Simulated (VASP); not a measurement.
# MgH₂: A learned difference between two levels of theory

MgH₂, Pa-3 (no. 205), 24 atoms in the cell. PBE, delta-learned machine-learned force field; PAW potentials Mg, H (PBE set).

Atoms in the training cell: 24; Temperature the field is meant for (K): 500; Target level: denser mesh [4, 4, 4], higher cutoff, PREC=Accurate; Structures for the difference: 8.

## Input

INCAR.step1:
```
SYSTEM = MgH2
  ALGO = Normal
  EDIFF = 1E-6
  ENCUT = 330
  GGA = PE
  IBRION = 11
  ISIF = 2
  ISMEAR = 0
  ISYM = 0
  KPAR = 4
  LASPH = .True.
  LCHARG = .False.
  LREAL = Auto
  LWAVE = .False.
  NELM = 80
  NELMIN = 4
  NSW = 8
  PREC = Normal
  SIGMA = 0.05
```

INCAR.step2, as INCAR.step1 but for:
```
- ENCUT = 330
- LREAL = Auto
- PREC = Normal
+ ENCUT = 410
+ LREAL = .False.
+ PREC = Accurate
```

INCAR.step3:
```
SYSTEM = MgH2
  LCHARG = .False.
  LWAVE = .False.
  ML_CTIFOR = 0.002
  ML_ICRITERIA = 0
  ML_LMLFF = .True.
  ML_MODE = select
```

INCAR.step4:
```
SYSTEM = MgH2
  LCHARG = .False.
  LWAVE = .False.
  ML_LMLFF = .True.
  ML_MODE = refit
```

INCAR.step7:
```
SYSTEM = MgH2
  ALGO = Normal
  EDIFF = 1E-6
  ENCUT = 330
  GGA = PE
  IBRION = 11
  ISIF = 2
  ISMEAR = 0
  ISYM = 0
  KPAR = 4
  LASPH = .True.
  LCHARG = .False.
  LREAL = Auto
  LWAVE = .False.
  ML_LMLFF = .True.
  ML_MODE = delta
  ML_OUTPUT_MODE = 1
  NELM = 80
  NELMIN = 4
  NSW = 8
  PREC = Normal
  SIGMA = 0.05
```

KPOINTS.step1:
```
k-points
0
Monkhorst-Pack
  2 2 2
```

KPOINTS.step2:
```
k-points
0
Monkhorst-Pack
  4 4 4
```

KPOINTS.step3:
```
k-points
0
Gamma
  1 1 1
```

POSCAR.fr.step1:
```
  0.007467503291    0.007047671369    0.008035592602
  0.501894439041    0.487113321060    0.492204203929
  0.515710523423    0.000522513742    0.985245528378
  0.011910239409    0.479352180990    0.506453686116
  0.022539596423    0.500130438660    0.971700628563
  0.516531729691    0.969732015640    0.524820018132
  0.035968828815    0.998739123261    0.481506581677
  0.498280828943    0.479163806593    0.020404240742
  0.196900998692    0.183304584197    0.123001406577
  0.641372704601    0.650399610485    0.666883147950
  0.133165914130    0.005519327273    0.690821969670
  0.675193640026    0.454240257252    0.159808395589
  0.704170063730    0.156831821410    0.965148484389
  0.180131086766    0.672953371066    0.449418716398
  0.000062338276    0.679017354637    0.156091778677
  0.444514731022    0.171580664879    0.677429396017
  0.324814884445    0.303585314246    0.321223127791
  0.816824322684    0.797068737602    0.800210078170
  0.349476990868    0.528474489230    0.809737697017
  0.815440541930    0.044819740240    0.342420091452
  0.840765289641    0.322855119359    0.509645363537
  0.340902964223    0.821393314280    0.010850397822
  0.491816333225    0.858829577594    0.333718661990
  0.009994977334    0.337024905940    0.829334923964

  0.987611432876    0.050942535953    0.940417045519
  0.452266648582    0.528142799428    0.500051263399
  0.468480313005    0.056797597081    0.969041709348
  0.966193200554    0.547859322408    0.455517937846
  0.959517136882    0.537899167315    0.991978625047
  0.497947609112    0.001756277485    0.471331471614
  0.972822877976    0.013795987620    0.496094112052
  0.477527103183    0.522894252555    0.981069015170
  0.143958838776    0.176905407967    0.143020902798
  0.613774328062    0.664027122131    0.627413984820
  0.166636761099    0.928550447617    0.671079033689
  0.648745318434    0.482611277108    0.141314979681
  0.664561276918    0.239344541315    0.927587347088
  0.173141703750    0.683551850925    0.429291050908
  0.961564116872    0.719816550205    0.123410290061
  0.428197979944    0.206776553080    0.655955179800
  0.256322718700    0.288246252773    0.314766812663
  0.795062552268    0.811530062822    0.771448671341
  0.281005145769    0.529890215027    0.810362957392
  0.830146087029    0.018963267297    0.279613499730
  0.815022158658    0.337742308485    0.485082366805
  0.319934692660    0.845028667762    0.976996731849
  0.503277212720    0.847146134890    0.288867977515
  0.024314847645    0.347248584244    0.779395013479

  0.917769182407    0.047869561097    0.955324359702
  0.441100266488    0.552429574356    0.461161505342
  0.379978161626    0.058929890772    0.958762651891
  0.949337701532    0.503596076491    0.483501243933
  0.906444657863    0.541996498506    0.956282425581
  0.441024965017    0.024924127518    0.456677241387
  0.888884133809    0.050738028283    0.448372836418
  0.413831813952    0.570267799426    0.947172182955
  0.084296989711    0.192844127927    0.169411601622
  0.629715451904    0.695296307863    0.614156443230
  0.092645825473    0.047032300357    0.628153662697
  0.583395067333    0.568343838015    0.096095504537
  0.565788776402    0.238877358033    0.950218127720
  0.080671466294    0.729615882962    0.433073725610
  0.890928128158    0.741516297623    0.153363910228
  0.462814611657    0.193099496131    0.604591408326
  0.249818064959    0.414936175050    0.263905052032
  0.762913680286    0.879831506605    0.792845282612
  0.235972554846    0.594832961475    0.784834389196
  0.713953944002    0.096050086305    0.296053477362
  0.776753287524    0.385981708662    0.437186268611
  0.277416506008    0.888481484330    0.948262342998
  0.438145715901    0.876149707801    0.271824929480
  0.962179163903    0.332791248119    0.813777799635

[... 45 lines left out ...]
  0.685395463593    0.405044825271    0.413015789264
  0.208961618572    0.949308650728    0.848801040655
  0.244646773499    0.967085951601    0.326056423402
  0.814500758476    0.457707633700    0.820428547389

  0.846740249478    0.102896526752    0.899040002433
  0.374825323181    0.596529891617    0.452124325594
  0.357728806563    0.033739547820    0.013557950701
  0.886486404579    0.669136143209    0.417338644888
  0.898230627606    0.563960082163    0.960456214517
  0.388496957967    0.109669144820    0.427015885173
  0.834520404584    0.162653194389    0.443536328898
  0.378285285650    0.627941043675    0.919724488078
  0.079020663079    0.270528996553    0.144334584457
  0.559028588619    0.810492637202    0.604257374703
  0.058227735456    0.119369407371    0.574310582744
  0.563302856764    0.632618386887    0.124973985086
  0.520780604850    0.295604205376    0.905407565327
  0.059805042091    0.843416954067    0.385632659547
  0.872888166697    0.738089781875    0.108668896741
  0.379288149148    0.239711346346    0.640325685258
  0.235482470430    0.465534194906    0.286227947186
  0.695516127838    0.923673901045    0.801820734706
  0.195172906537    0.685643321171    0.714864012872
  0.808409053462    0.063731172201    0.212522460663
  0.672886196848    0.490893910010    0.467322272295
  0.156800638913    0.915370569974    0.997199310884
  0.444176480751    0.920782683168    0.279140747290
  0.879063869040    0.469379614616    0.740846220023

  0.747850391868    0.183623151792    0.029730963168
  0.269596201496    0.641549906974    0.548137929703
  0.237250256295    0.229176757396    0.039549816678
  0.744526973462    0.712655729762    0.529702624122
  0.720278451262    0.714403846390    0.040986474237
  0.266773805112    0.191900364914    0.519371888668
  0.769335907982    0.196571797262    0.518456536479
  0.252718303530    0.690356903134    0.039852046234
  0.928370306915    0.401505566711    0.182600275624
  0.420292444864    0.867744995443    0.708514933281
  0.911034648286    0.187408062304    0.706519376174
  0.413126761369    0.671149755853    0.239506456940
  0.419379807742    0.391258496608    0.031951446443
  0.925481015312    0.808770448255    0.611186438307
  0.707085263957    0.888878551859    0.220501336294
  0.237689809445    0.310545160711    0.713335839305
  0.088461292140    0.520398117455    0.392890601394
  0.642559380140    0.034383517828    0.871604729838
  0.049166190447    0.762144626765    0.867822436398
  0.620950088491    0.183360533521    0.357219135497
  0.584434465810    0.501549153005    0.595382380618
  0.083352923397    0.001225744081    0.065310176687
  0.316003710188    0.992170742774    0.370118694462
  0.730033325370    0.471231775096    0.969175175260
```

POSCAR.fr.step2:
```
  0.007467503291    0.007047671369    0.008035592602
  0.501894439041    0.487113321060    0.492204203929
  0.515710523423    0.000522513742    0.985245528378
  0.011910239409    0.479352180990    0.506453686116
  0.022539596423    0.500130438660    0.971700628563
  0.516531729691    0.969732015640    0.524820018132
  0.035968828815    0.998739123261    0.481506581677
  0.498280828943    0.479163806593    0.020404240742
  0.196900998692    0.183304584197    0.123001406577
  0.641372704601    0.650399610485    0.666883147950
  0.133165914130    0.005519327273    0.690821969670
  0.675193640026    0.454240257252    0.159808395589
  0.704170063730    0.156831821410    0.965148484389
  0.180131086766    0.672953371066    0.449418716398
  0.000062338276    0.679017354637    0.156091778677
  0.444514731022    0.171580664879    0.677429396017
  0.324814884445    0.303585314246    0.321223127791
  0.816824322684    0.797068737602    0.800210078170
  0.349476990868    0.528474489230    0.809737697017
  0.815440541930    0.044819740240    0.342420091452
  0.840765289641    0.322855119359    0.509645363537
  0.340902964223    0.821393314280    0.010850397822
  0.491816333225    0.858829577594    0.333718661990
  0.009994977334    0.337024905940    0.829334923964

  0.987611432876    0.050942535953    0.940417045519
  0.452266648582    0.528142799428    0.500051263399
  0.468480313005    0.056797597081    0.969041709348
  0.966193200554    0.547859322408    0.455517937846
  0.959517136882    0.537899167315    0.991978625047
  0.497947609112    0.001756277485    0.471331471614
  0.972822877976    0.013795987620    0.496094112052
  0.477527103183    0.522894252555    0.981069015170
  0.143958838776    0.176905407967    0.143020902798
  0.613774328062    0.664027122131    0.627413984820
  0.166636761099    0.928550447617    0.671079033689
  0.648745318434    0.482611277108    0.141314979681
  0.664561276918    0.239344541315    0.927587347088
  0.173141703750    0.683551850925    0.429291050908
  0.961564116872    0.719816550205    0.123410290061
  0.428197979944    0.206776553080    0.655955179800
  0.256322718700    0.288246252773    0.314766812663
  0.795062552268    0.811530062822    0.771448671341
  0.281005145769    0.529890215027    0.810362957392
  0.830146087029    0.018963267297    0.279613499730
  0.815022158658    0.337742308485    0.485082366805
  0.319934692660    0.845028667762    0.976996731849
  0.503277212720    0.847146134890    0.288867977515
  0.024314847645    0.347248584244    0.779395013479

  0.917769182407    0.047869561097    0.955324359702
  0.441100266488    0.552429574356    0.461161505342
  0.379978161626    0.058929890772    0.958762651891
  0.949337701532    0.503596076491    0.483501243933
  0.906444657863    0.541996498506    0.956282425581
  0.441024965017    0.024924127518    0.456677241387
  0.888884133809    0.050738028283    0.448372836418
  0.413831813952    0.570267799426    0.947172182955
  0.084296989711    0.192844127927    0.169411601622
  0.629715451904    0.695296307863    0.614156443230
  0.092645825473    0.047032300357    0.628153662697
  0.583395067333    0.568343838015    0.096095504537
  0.565788776402    0.238877358033    0.950218127720
  0.080671466294    0.729615882962    0.433073725610
  0.890928128158    0.741516297623    0.153363910228
  0.462814611657    0.193099496131    0.604591408326
  0.249818064959    0.414936175050    0.263905052032
  0.762913680286    0.879831506605    0.792845282612
  0.235972554846    0.594832961475    0.784834389196
  0.713953944002    0.096050086305    0.296053477362
  0.776753287524    0.385981708662    0.437186268611
  0.277416506008    0.888481484330    0.948262342998
  0.438145715901    0.876149707801    0.271824929480
  0.962179163903    0.332791248119    0.813777799635

[... 45 lines left out ...]
  0.685395463593    0.405044825271    0.413015789264
  0.208961618572    0.949308650728    0.848801040655
  0.244646773499    0.967085951601    0.326056423402
  0.814500758476    0.457707633700    0.820428547389

  0.846740249478    0.102896526752    0.899040002433
  0.374825323181    0.596529891617    0.452124325594
  0.357728806563    0.033739547820    0.013557950701
  0.886486404579    0.669136143209    0.417338644888
  0.898230627606    0.563960082163    0.960456214517
  0.388496957967    0.109669144820    0.427015885173
  0.834520404584    0.162653194389    0.443536328898
  0.378285285650    0.627941043675    0.919724488078
  0.079020663079    0.270528996553    0.144334584457
  0.559028588619    0.810492637202    0.604257374703
  0.058227735456    0.119369407371    0.574310582744
  0.563302856764    0.632618386887    0.124973985086
  0.520780604850    0.295604205376    0.905407565327
  0.059805042091    0.843416954067    0.385632659547
  0.872888166697    0.738089781875    0.108668896741
  0.379288149148    0.239711346346    0.640325685258
  0.235482470430    0.465534194906    0.286227947186
  0.695516127838    0.923673901045    0.801820734706
  0.195172906537    0.685643321171    0.714864012872
  0.808409053462    0.063731172201    0.212522460663
  0.672886196848    0.490893910010    0.467322272295
  0.156800638913    0.915370569974    0.997199310884
  0.444176480751    0.920782683168    0.279140747290
  0.879063869040    0.469379614616    0.740846220023

  0.747850391868    0.183623151792    0.029730963168
  0.269596201496    0.641549906974    0.548137929703
  0.237250256295    0.229176757396    0.039549816678
  0.744526973462    0.712655729762    0.529702624122
  0.720278451262    0.714403846390    0.040986474237
  0.266773805112    0.191900364914    0.519371888668
  0.769335907982    0.196571797262    0.518456536479
  0.252718303530    0.690356903134    0.039852046234
  0.928370306915    0.401505566711    0.182600275624
  0.420292444864    0.867744995443    0.708514933281
  0.911034648286    0.187408062304    0.706519376174
  0.413126761369    0.671149755853    0.239506456940
  0.419379807742    0.391258496608    0.031951446443
  0.925481015312    0.808770448255    0.611186438307
  0.707085263957    0.888878551859    0.220501336294
  0.237689809445    0.310545160711    0.713335839305
  0.088461292140    0.520398117455    0.392890601394
  0.642559380140    0.034383517828    0.871604729838
  0.049166190447    0.762144626765    0.867822436398
  0.620950088491    0.183360533521    0.357219135497
  0.584434465810    0.501549153005    0.595382380618
  0.083352923397    0.001225744081    0.065310176687
  0.316003710188    0.992170742774    0.370118694462
  0.730033325370    0.471231775096    0.969175175260
```

POSCAR.step1:
```
MgH2
1.0
    0.000000000000      4.789234110000      4.789234110000
    4.789234110000      0.000000000000      4.789234110000
    4.789234110000      4.789234110000      0.000000000000
Mg H
8 16
Direct
    0.996164825743      0.001631381853      0.987701738264
    0.506283046072      0.494682032107      0.509721776747
    0.503847934833      0.006801799210      0.986496517022
    0.982720111556      0.499360183430      0.520586953816
    0.017288463422      0.484575427815      0.002903090712
    0.502931499159      0.983243688786      0.496186053154
    0.996728247857      0.993423833506      0.497384355477
    0.492264035239      0.500318977375      0.007222838319
    0.164738413274      0.158106816271      0.191711146908
    0.669259486039      0.665841338967      0.667748882319
    0.177187208891      0.981131912270      0.663628545438
    0.666997386364      0.491371045818      0.166299851047
    0.669912059928      0.183840744605      0.959645071799
    0.190439366162      0.665341148291      0.480085462754
    0.990340459674      0.646687388420      0.171514476096
    0.465020917330      0.163342154237      0.686746419912
    0.333514981798      0.340767242661      0.316752656819
    0.841264458668      0.808042832953      0.825048892667
    0.330039948058      0.532529978196      0.810431468022
    0.841877958255      0.009621457656      0.338674213918
    0.823770772333      0.323243051517      0.528194237937
    0.336664793230      0.814650248705      0.026555713815
    0.520580356211      0.833373127726      0.319455121034
    0.018849875630      0.327710732029      0.821034432029
```

5 further input files aren't shown.

Commands (each step's output is kept before the next begins):
```
cat potpaw_PBE.64/Mg/POTCAR potpaw_PBE.64/H/POTCAR > POTCAR
# POSCAR.fr: 7 further structures after the one in POSCAR, taken evenly from ML_AB
cp INCAR.step1 INCAR
cp KPOINTS.step1 KPOINTS
cp POSCAR.step1 POSCAR
mpirun -np 4 vasp_std < POSCAR.fr > vasp.out
# POSCAR.fr: 7 further structures after the one in POSCAR, taken evenly from ML_AB
cp INCAR.step2 INCAR
cp KPOINTS.step2 KPOINTS
mpirun -np 4 vasp_std < POSCAR.fr > vasp.out
# ML_AB written from the two interactive runs: energies, forces and stresses of the target level less those of the base level
cp INCAR.step3 INCAR
cp KPOINTS.step3 KPOINTS
cp POSCAR.step3 POSCAR
mpirun -np 4 vasp_gam > vasp.out
cp ML_ABN ML_AB
cp INCAR.step4 INCAR
mpirun -np 4 vasp_gam > vasp.out
# POSCAR.test: 7 further structures after the one in POSCAR, taken evenly from XDATCAR of a force-field run
cp INCAR.step1 INCAR
cp KPOINTS.step1 KPOINTS
cp POSCAR.step5 POSCAR
mpirun -np 4 vasp_std < POSCAR.test > vasp.out
# POSCAR.test: 7 further structures after the one in POSCAR, taken evenly from XDATCAR of a force-field run
cp INCAR.step2 INCAR
cp KPOINTS.step2 KPOINTS
mpirun -np 4 vasp_std < POSCAR.test > vasp.out
cp ML_FFN ML_FF
# POSCAR.test: 7 further structures after the one in POSCAR, taken evenly from XDATCAR of a force-field run
cp INCAR.step7 INCAR
cp KPOINTS.step1 KPOINTS
mpirun -np 4 vasp_std < POSCAR.test > vasp.out
```

## Result

- Force error with the learned difference (meV/Å): 2.0
- Force error of the base level alone (meV/Å): 3.6
- Time for a frame with the difference (s): 7.6
- Time for a frame at the target level (s): 113.6

Errors against the target level:

|  | Energy spread (meV/atom) | Forces (meV/Å) | Stress (kbar) |
|---|---|---|---|
| Base level alone | 0.07 | 3.6 | 5.04 |
| Base level and learned difference | 0.05 | 2.0 | 0.08 |

Steps 1 and 2 compute the same structures at the two levels, 3 and 4 learn the difference, 5 and 6 compute the test frames at both, and step 7 adds the learned difference to the base level.

VASP 6.6.1 took 1894 s on 4 cores (Intel Xeon 6975P-C (Granite Rapids)), a shared host.
